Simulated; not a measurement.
# Calculated coordination and N-14 quadrupole coupling for Ta₃N₅ at a changed volume

Cell: a diffraction structure from the COD, relaxed with PBE at fixed cell and then changed (volume scaled by 1.04, ions relaxed).

Space group Cmcm (No. 63); a = 3.9373, b = 10.3462, c = 10.3974 Å.

| site | Wyckoff | site symmetry | x | y | z |
| --- | --- | --- | --- | --- | --- |
| Ta1 | 4c | m2m | 0.5000 | 0.6981 | 0.2500 |
| Ta3 | 8f | m.. | 0.5000 | 0.6335 | 0.5594 |
| N7 | 4c | m2m | 0.5000 | 0.2624 | 0.2500 |
| N9 | 8f | m.. | 0.5000 | 0.5470 | 0.1187 |
| N13 | 8f | m.. | 0.5000 | 0.8086 | 0.0743 |

One atom of each set is listed; the run and its k-mesh use a cell of 16 atoms with edges of 5.54, 5.54, 10.40 Å.

Computed with an electronic-structure code: DFT, PBE, plane waves and PAW, scalar-relativistic, 420 eV cutoff, Γ-centred 8×8×3 k-points, Fermi–Dirac smearing 0.02 eV.

Q(N-14) = 20.44 mb.

Question: Order the N environments from the weakest to the strongest quadrupole coupling.
A. N7: 4 Ta at 2.08–2.26 Å
B. N13: 4 Ta at 2.06–2.28 Å
C. N9: 3 Ta at 1.97–2.08 Å

Answer: B (0.330 MHz, η = 0.38), A (0.419 MHz, η = 0.21), C (1.15 MHz, η = 0.80).

Without spin–orbit coupling the gradients at and beside Ta can be off by some per cent, at some sites by more.

Timing: the run behind this (16 atoms in its input) needed 44 s on 4 threads of Arm Neoverse V2, with a peak memory of 1.1 GiB. Launch command: `dft run input.yaml --threads 4 --pin off --max-ram 8192MiB --backend cpu --events-out ev --progress --plain --runs-dir out`. The host was shared, so the time is rough. The program was a development build.
